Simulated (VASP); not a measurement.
# TaN: energy along a vibration (SMASS = -2)

TaN, R3m (no. 160), 2 atoms in the cell. PBEsol, energy along a line of displacements; PAW potentials Ta_pv, N (PBE set).

Mode: optical mode at Gamma along [111]; Step along the mode (Å): 0.01.

## Input

INCAR:
```
GGA      = PS             # functional
PREC     = Accurate       # precision mode
ENCUT    = 600            # plane-wave cutoff, eV
EDIFF    = 1E-8           # SCF threshold, eV
ALGO     = Normal         # electronic algorithm
LREAL    = False          # projectors in reciprocal space
LASPH    = True           # aspherical terms in the spheres
ISMEAR   = 1              # smearing method
SIGMA    = 0.1            # smearing width, eV
ISYM     = 0            
LWAVE    = False          # write WAVECAR
LCHARG   = False          # write CHGCAR
IBRION   = 0              # ionic algorithm
SMASS    = -2           
POTIM    = 1              # step
NSW      = 9              # ionic steps
NELMIN   = 4            
KPAR     = 2             
```

KPOINTS:
```
Automatic mesh
0
Gamma
  12 12 12
  0 0 0
```

POSCAR:
```
TaN
1.0
    0.0000000000      2.2113230000      2.2113230000
    2.2113230000      0.0000000000      2.2113230000
    2.2113230000      2.2113230000      0.0000000000
Ta N
1 1
Direct
    0.4996248299      0.4996248299      0.4996248299
    0.0048465933      0.0048465933      0.0048465933

    0.0004148111   0.0004148111   0.0004148111
   -0.0053586916  -0.0053586916  -0.0053586916
```

Commands:
```
cat potpaw_PBE.64/Ta_pv/POTCAR potpaw_PBE.64/N/POTCAR > POTCAR
mpirun -np 2 vasp_std > vasp.out
```

## Result

- Harmonic frequency (THz, negative if unstable): 10.70
- Force constant (eV/Å²): 6.09
- Cubic term (eV/Å³): 0.0
- Quartic term (eV/Å⁴): 21

Energy along the mode:

| Displacement (Å) | Energy (meV) |
|---|---|
| -0.040 | 4.922 |
| -0.030 | 2.756 |
| -0.020 | 1.221 |
| -0.010 | 0.305 |
| 0.000 | 0.000 |
| 0.010 | 0.305 |
| 0.020 | 1.221 |
| 0.030 | 2.756 |
| 0.040 | 4.922 |

OSZICAR:
```
N       E                     dE             d eps       ncg     rms          rms(c)
DAV:   1     0.956428333300E+02    0.95643E+02   -0.10103E+04 20832   0.157E+03
DAV:   2    -0.216911177711E+02   -0.11733E+03   -0.11101E+03 23780   0.367E+02
DAV:   3    -0.259249970626E+02   -0.42339E+01   -0.41124E+01 26604   0.646E+01
DAV:   4    -0.259848419450E+02   -0.59845E-01   -0.59329E-01 23468   0.687E+00
DAV:   5    -0.259857713951E+02   -0.92945E-03   -0.92912E-03 26532   0.655E-01    0.235E+01
DAV:   6    -0.233300119018E+02    0.26558E+01   -0.11219E+01 24896   0.322E+01    0.100E+01
DAV:   7    -0.232247362162E+02    0.10528E+00   -0.46135E-01 22852   0.638E+00    0.665E+00
DAV:   8    -0.231899077058E+02    0.34829E-01   -0.14722E-01 26008   0.386E+00    0.106E+00
DAV:   9    -0.231859453483E+02    0.39624E-02   -0.17346E-02 24580   0.114E+00    0.327E-01
DAV:  10    -0.231858127130E+02    0.13264E-03   -0.13709E-03 24756   0.392E-01    0.142E-01
DAV:  11    -0.231857285080E+02    0.84205E-04   -0.23117E-04 25224   0.131E-01    0.145E-02
DAV:  12    -0.231857288105E+02   -0.30248E-06   -0.63827E-06 22240   0.273E-02    0.234E-03
[... left out ...]
      7 T=   521. E= -.23122085E+02 F= -.23189430E+02 E0= -.23189224E+02  EK= 0.67344E-01 SP= 0.00E+00 SK= 0.00E+00
      8 T=   521. E= -.23120551E+02 F= -.23187895E+02 E0= -.23187729E+02  EK= 0.67344E-01 SP= 0.00E+00 SK= 0.00E+00
[... last step whole ...]
       N       E                     dE             d eps       ncg     rms          rms(c)
DAV:   1    -0.231857292785E+02    0.21659E-02   -0.29456E-03 39912   0.992E-01    0.536E-04
DAV:   2    -0.231857286730E+02    0.60544E-06   -0.21344E-06 20964   0.154E-02    0.320E-04
DAV:   3    -0.231857286733E+02   -0.24079E-09   -0.10281E-08 17644   0.118E-03    0.228E-04
DAV:   4    -0.231857286704E+02    0.29065E-08   -0.21972E-09 11504   0.534E-04
      9 T=   521. E= -.23118384E+02 F= -.23185729E+02 E0= -.23185614E+02  EK= 0.67344E-01 SP= 0.00E+00 SK= 0.00E+00
```

Limits: NELMIN = 4 forces that many electronic steps, so a loose EDIFF looks better here than it is.

VASP 6.6.1 took 561 s on 2 cores (Intel Xeon Platinum 8375C @ 2.90GHz (Ice Lake)), a shared host.
